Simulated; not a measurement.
**YbZnSn: from the start to rest**

Aim: in YbZnSn, a strained cell with displaced atoms, relax the atoms in a fixed cell, then read levels, charges and fields where it ends.

Program: an electronic-structure code. Level of theory: DFT, PBE, with U_eff = 5.78 eV on Yb f, collinear spin, plane waves, PAW. These are calculated values, not measurements.

### 1 The structure

Cell: a = 4.575 Å, b = 4.622 Å, c = 7.455 Å, α = 89.71°, β = 89.18°, γ = 59.45°. Nearest neighbours (Å): Yb1: 6 Zn at 2.66 to 3.79, 6 Sn at 2.89 to 3.52, 1 Yb at 3.64; Yb2: 4 Zn at 2.80 to 3.36, 6 Sn at 3.09 to 3.41; Zn3: 1 Sn at 2.36, 1 Yb at 2.66; Zn4: 2 Sn at 2.47 to 2.76, 2 Yb at 2.80 to 2.86; Sn5: 2 Zn at 2.47 to 2.76; Sn6: 1 Zn at 2.36.

Its coordinates follow in the input file.

The first density is read from a saved solution for the starting cell.

### 2 Relaxing

Contents of input.yaml:

```yaml
crystal:
  lattice:
    - [2.256593, 3.979472, 0.033012]
    - [-2.303549, 4.006582, 0.01183]
    - [0.034064, 0.041633, 7.454538]
  atoms:
    - { symbol: Yb, position: [0.039316, 0.003583, 0.216101] }
    - { symbol: Yb, position: [0.964414, 0.022027, 0.730234] }
    - { symbol: Zn, position: [0.364555, 0.273774, 0.052779] }
    - { symbol: Zn, position: [0.682999, 0.672698, 0.570842] }
    - { symbol: Sn, position: [0.283431, 0.412259, 0.473731] }
    - { symbol: Sn, position: [0.628915, 0.696926, 0.982215] }
kpoints:
  mp_grid: { grid: [5, 5, 3], shift: [0.0, 0.5, 0.0] }
magnetization:
  spin_polarized: true
scf:
  occupations: { method: fermi_dirac }
  lower_state_search: "off"
hamiltonian:
  pseudopotentials: { kind: paw }
  xc: pbe
  hubbard:
    projectors: all-electron-ortho-atomic
    sites: [{ species: Yb, l: f, u_eff: 5.78 }]
basis:
  ecutwfc: 420
  fft_grid_basis: typed
relax:
  max_steps: 40
output:
  forces: true
  stress: true
  eigenvalues: true
  bader: false
  populations: true
  elf: true
  write_potential: true
  volumetric_format: npy
  dos:
    e_range: [-12, 8]
    de: 0.05
    projected: { site_lists: { Sn: [Sn], Yb: [Yb], Zn: [Zn] } }
checkpoint:
  read: saved_state
```

The run is started by

```bash
$ dft run input.yaml --threads 2 --pin off --max-ram 4096MiB --backend cpu --events-out ev --progress --plain --runs-dir out
```

Standard output, cut to the lines that bear on the results:

```text
Warning: output.stress: scf.convergence.dr2_threshold = 1e-7 eV (the SCF's general default) is looser than the 6e-10 eV advised for a printed stress (1e-10 eV for each atom of the cell: 6). What an SCF threshold leaves in a stress goes as its square root, and in the free energy as the [...]
Warning: checkpoint.read: basis.xc_grid differs: saved 1, current 2 (points along each axis for each point of the dense box; where the key is left out runs that use forces, runs that use the stress, dielectric runs by a finite field, finite-displacement phonons, runs of [...]
Warning: RAYON_NUM_THREADS=2 ignored (pool sized by the plan → 2); use --threads N
Yb: projections on atomic orbitals take those of the free atom [Kr 4d10] 4f14 5s2 5p6 5d0 6s2, of charge +0.00 (hamiltonian.pseudopotentials.projection_atoms); the dataset's partial waves leave at most 1.5e-4 of an orbital's norm unspanned inside its sphere
Zn: projections on atomic orbitals take those of the free atom [Ar] 3d10 4s2, of charge +0.00 (hamiltonian.pseudopotentials.projection_atoms); the dataset's partial waves leave at most 6.8e-7 of an orbital's norm unspanned inside its sphere
Sn: projections on atomic orbitals take those of the free atom [Kr] 4d10 5s2 5p2, of charge +0.00 (hamiltonian.pseudopotentials.projection_atoms); the dataset's partial waves leave at most 5.0e-6 of an orbital's norm unspanned inside its sphere
[...]
Pseudopotentials: kind: paw
Pseudopotential: Yb, paw, valence charge 24, recommended cutoff 420 eV (normal), Yb.paw
Pseudopotential: Zn, paw, valence charge 12, recommended cutoff 420 eV (normal), Zn.paw
Pseudopotential: Sn, paw, valence charge 14, recommended cutoff 420 eV (normal), Sn.paw
Functional definition: PBE
[...]
Crystal: 6 atoms, lattice volume = 135.726 Å³
Basis set: ecut = 420 eV, 2673 PW (Γ), exchange–correlation on 64×64×100 points (8 copies of the dense FFT grid, shifted against one another)
Bands: 60, of which v1, the nominal top of the filled ones, is band 50 counted from 1 (49 counted from 0)
Symmetry: 1 space group operations
Space group: P1 (ITA 1), of the structure as read, at distance tolerance 5.1e-5 Å
k-points: 38 of 75 (time reversal used)
[...]
SCF iter   1: F=—  HF=-46277.571517 eV  |F-HF|=—  |Δ(HF+E_count)|=         —  Δρ=1.98e-3 (↑1.98e-3 ↓1.98e-3)  dr2=1.62e-2  dr2_m=0.00e0  M=0.000 μB ∫|m|=0.000 μB  β_m=0.30  ethr=1.64e-5  ⟨swp⟩=2.0  Hψ=14234  notcnv=0
[...]
spin=Collinear: Kerker preconditioning applied to the charge; magnetization (m = ρ↑ − ρ↓) channel mixes plain (no charge-response kernel on spin).
[...]
relax step   1: F+E_penalty+E_count = -46277.56948507 eV  Δ(F+E_penalty+E_count) = +0.000e0 eV  max|allowed force component| = 3.081e0 eV/Å  Δτ_max = 0.0000 Å  (10 SCF iters, accepted)
[...]
relax step   2: F+E_penalty+E_count = -46278.71457253 eV  Δ(F+E_penalty+E_count) = -1.145e0 eV  max|allowed force component| = 9.853e-1 eV/Å  Δτ_max = 0.1948 Å  (9 SCF iters, dr2 threshold 1.00e-4 eV, accepted)
[...]
spin=Collinear: Kerker preconditioning applied to the charge; magnetization (m = ρ↑ − ρ↓) channel mixes plain (no charge-response kernel on spin).
[...]
SCF iter   8: F=—  HF=-46278.903286 eV  |F-HF|=—  |Δ(HF+E_count)|=   2.07e-5  Δρ=9.10e-5 (↑9.10e-5 ↓9.10e-5)  dr2=4.89e-5  dr2_m=0.00e0  M=0.000 μB ∫|m|=0.000 μB  β_m=0.54  ethr=6.07e-8  ⟨swp⟩=19.5  Hψ=29245  notcnv=0
```

### 3 The output, continued

Output, continued, cut to the lines that bear on the results:

```text
SCF iter   9: F=-46278.903260 eV  HF=-46278.903266 eV  |F-HF|=5.62e-6  |Δ(HF+E_count)|=   2.01e-5  Δρ=2.95e-5 (↑2.95e-5 ↓2.95e-5)  dr2=7.19e-6  dr2_m=0.00e0  M=0.000 μB ∫|m|=0.000 μB  ethr=4.89e-8  ⟨swp⟩=15.0  Hψ=26288  notcnv=0
[...]
relax step   3: F+E_penalty+E_count = -46278.90326046 eV  Δ(F+E_penalty+E_count) = -1.887e-1 eV  max|allowed force component| = 1.940e-2 eV/Å  Δτ_max = 0.1711 Å  (9 SCF iters, dr2 threshold 6.07e-5 eV, accepted)
[...]
relax step   5: F+E_penalty+E_count = -46278.90342196 eV  Δ(F+E_penalty+E_count) = -1.566e-4 eV  max|allowed force component| = 1.228e-2 eV/Å  Δτ_max = 0.0069 Å  (7 SCF iters, accepted)
[...]
relax step   6: F+E_penalty+E_count = -46278.90344308 eV  Δ(F+E_penalty+E_count) = -2.112e-5 eV  max|allowed force component| = 3.503e-3 eV/Å  Δτ_max = 0.0019 Å  (5 SCF iters, accepted)
SCF converged after 5 iterations
[...]
  F+E_penalty+E_count = -46278.90344308 eV   max|allowed force component| = 3.503e-3 eV/Å
  atoms:
    - { symbol: Yb, position: [-0.002017410902270098, 0.011716516675555748, 0.24398722703294354] }
    - { symbol: Yb, position: [0.9893231941534191, 0.015524951779629731, 0.7439518676197224] }
    - { symbol: Zn, position: [0.32918226791091687, 0.34608308941161037, 0.052529986656049736] }
    - { symbol: Zn, position: [0.6591927178637468, 0.6809694363094855, 0.5524269242883016] }
    - { symbol: Sn, position: [0.32706487404832446, 0.3472216240917363, 0.46664974168914414] }
    - { symbol: Sn, position: [0.6608843569258631, 0.6797513817319828, 0.9663562527138386] }
--- Löwdin populations: 6 sites ---
  site symbol       q [e]    m [muB]
     0     Yb     24.5258     0.0000
     1     Yb     24.5264     0.0000
     2     Zn     10.6993     0.0000
     3     Zn     10.6988     0.0000
     4     Sn     14.5619     0.0000
     5     Sn     14.5614     0.0000
  spilling = 0.004264 (of n_electrons = 100.000000)
```

Wall time 2.6 min (2 threads of Arm Neoverse V2, shared host); peak memory 0.87 GiB.

Step by step:

```tsv
step	energy from step 1 (eV/cell)	largest force component (eV/Å)
1	0.0000	3.0814
2	-1.1451	0.9853
3	-1.3338	0.0194
4	-1.3338	0.0194
5	-1.3339	0.0123
6	-1.3340	0.0035
```

Step 1 is the start. Step 4 solves the same geometry again.

Largest move: Zn3, 0.29 Å.

### 4 Total and projected density of states

Counts of states in windows (eV from the Fermi level; tetrahedra), total and projected:

```tsv
from	to	total	Sn p	Yb d	Yb f	Zn d
-8.0	-7.0	18.57	0.21	0.18	0.01	17.73
-7.0	-6.0	1.43	0.03	0.20	0.00	0.76
-6.0	-5.0	0.99	0.32	0.29	0.01	0.02
-5.0	-4.0	2.08	0.71	0.50	0.04	0.05
-4.0	-3.0	1.28	0.57	0.23	0.10	0.02
-3.0	-2.0	5.73	1.77	0.62	2.77	0.04
-2.0	-1.0	28.41	2.04	1.09	24.82	0.05
-1.0	0.0	1.51	0.69	0.54	0.14	0.02
0.0	1.0	1.97	0.38	1.03	0.02	0.02
1.0	2.0	3.01	0.45	1.51	0.02	0.02
2.0	3.0	4.29	0.55	1.98	0.02	0.02
3.0	4.0	4.50	0.53	2.38	0.01	0.01
```

### 5 How the electrons are shared

By element, from the tables in the log (a charge is positive for electrons lost): Löwdin charges also hold the electrons that the projection spills.

```tsv
element	atoms	Löwdin charge (e)
Yb	2	-0.53
Zn	2	+1.30
Sn	2	-0.56
```

Löwdin charges rest on a small set of atomic orbitals that misses 0.4 % of the electrons, so they need not add up to the cell's charge and can differ from Bader's even in sign.

Occupation eigenvalues of the Hubbard shells:

```tsv
atom	shell	spin	eigenvalues
Yb1	f	up	0.99 0.99 0.99 1.00 1.00 1.00 1.00
Yb1	f	down	0.99 0.99 0.99 1.00 1.00 1.00 1.00
Yb2	f	up	0.99 0.99 0.99 1.00 1.00 1.00 1.00
Yb2	f	down	0.99 0.99 0.99 1.00 1.00 1.00 1.00
```

### 6 Fields in real space

Maps in the plane spanned by a and c at height 0.346 along b (axes of the input's cell), one cell: a runs left to right (14 points from zero), c bottom to top (23 points), 89° apart. These are the smooth PAW fields, not the true ones near the nuclei.

Valence density. Ten steps from '0' (0.04 e/Å³) to '9' (36.40 e/Å³), finer at the low end (step k begins (100^(k/10) - 1)/99 of the way up):
```
00012211000000
00000000000000
00000000000000
00000000000000
00000000000000
00000000000000
00000000000000
00000000000000
00011110000000
00123321000000
01246642100000
01257863100000
01257752100000
00135532100000
00112211000000
00001110000000
00000000000000
00000000000000
00011110000000
00123421000000
00148852000000
00149962100000
00136641000000
```

ELF. Ten even steps from '0' (0.00) to '9' (0.57):
```
97432233688888
87533334677777
55433334555555
22222222222222
11111111111111
11222222111111
12455554211111
35777777532112
68765567864334
88654455886556
97530025797657
96510004697667
86510015687556
77542145774224
47755556852111
25887789621000
14799998410000
13665566410010
24433334421111
45431123553223
75310003477667
85300003489889
96310013589889
```

Atoms within 0.2 Å of the plane, in fractions of a and c: Zn at (0.33, 0.05), Sn at (0.33, 0.47).

Along short contacts, where the density is least:

```tsv
contact	length (Å)	minimum at (fraction)	density (e/Å³)	ELF
Zn4–Sn5	2.700	0.47	0.312	0.47
Yb2–Zn4	2.983	0.50	0.148	0.12
Yb1–Sn5	3.102	0.47	0.170	0.17
```

### 7 What came out

| quantity | value |
| --- | --- |
| moves | 4 |
| energy gained | 222.3 meV/atom |
| largest move | 0.29 Å (Zn3) |
| space group (0.01 Å), before / after | P1 / P1 |
| pressure left in the fixed cell | 3.5 GPa |
| character | metal |
| density of states, mean within 0.25 eV of the Fermi level | 0.32 per eV per cell |
| moments | none |

In words: In the fixed cell the largest move of an atom is 0.29 Å; the energy fell by 222.3 meV per atom. The fixed cell still holds a mean pressure of 3.5 GPa, so it would expand if let free. It ends without moments, but no search for a magnetic state was made at this geometry, so one may lie lower. Bands barely cross the Fermi level: a semimetal or poor metal at this level, where functional and spin-orbit coupling decide; within 0.25 eV of the Fermi level the density of states averages 0.32 per eV per cell, mostly Yb d (50 %) and Sn p (24 %). The spin density vanishes in this state.

Limits of this run: an input typed no starting moments; the k mesh is coarse for a cell without a gap; the SCF threshold is loose for a stress.
